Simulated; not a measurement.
Theory: DFT PBE, scalar-relativistic, plane waves, PAW. All cells share a 420 eV cutoff and Γ-centred k meshes spaced at most about 0.3 Å⁻¹ (about 0.25 or finer for metals, 2π included). No spin polarisation.

These are static total energies at zero pressure.

Two relaxed structures of Ti₂Te₂Mo:

A.

```xyz
5
Lattice="4.1288 0.0000 0.0000 0.0000 4.1288 0.0000 0.0000 0.0000 6.5944" Properties=species:S:1:pos:R:3 pbc="T T T"
Ti    2.0644    0.0000    5.7381
Ti    0.0000    2.0644    5.7381
Te    2.0644    2.0644    3.7762
Te    0.0000    0.0000    1.1592
Mo    2.0644    2.0644    0.8479
```

B.

```xyz
5
Lattice="-1.7304 1.7304 9.3558 1.7304 -1.7304 9.3558 1.7304 1.7304 -9.3558" Properties=species:S:1:pos:R:3 pbc="T T T"
Ti    0.0000    0.0000    7.9215
Ti    0.0000    0.0000   10.7902
Te    0.0000    0.0000   15.8327
Te    0.0000    0.0000    2.8789
Mo    0.0000    0.0000    0.0000
```

Problem. Which is lower in energy, and by how much?

Solution. B is lower, by 275 meV/atom. A has space group P4mm (No. 99), 22.5 Å³/atom and no gap on its mesh; B has space group I4/mmm (No. 139), 22.4 Å³/atom and no gap. Counting Te atoms around Mo and Ti (those within 1.25 times the shortest such distance or 1.15 times the sum of covalent radii, 1.27 where that leaves under three), A has Ti 4, Mo 5 and B has Ti 4, Mo 2. In A, around Ti lie 2 Mo at 2.68 Å, 4 Te at 2.85–2.89 Å and 4 Ti at 2.92 Å; around Te on its first site lie 4 Ti at 2.85 Å and 1 Mo at 2.93 Å; Mo is surrounded by 4 Ti at 2.68 Å and 5 Te at 2.93–2.94 Å; 1 more site not described. In B, Ti has 4 Mo at 2.84 Å, 4 Te at 2.84 Å, 1 Ti at 2.87 Å and 4 Ti at 3.46 Å; around Te lie 4 Ti at 2.84 Å, 1 Mo at 2.88 Å and 4 Te at 3.46 Å; Mo is surrounded by 8 Ti at 2.84 Å, 2 Te at 2.88 Å and 4 Mo at 3.46 Å. Both come from invented guesses.

Spin–orbit coupling, which can matter for Te, is left out. Cells relaxed within their symmetry can be saddle points.
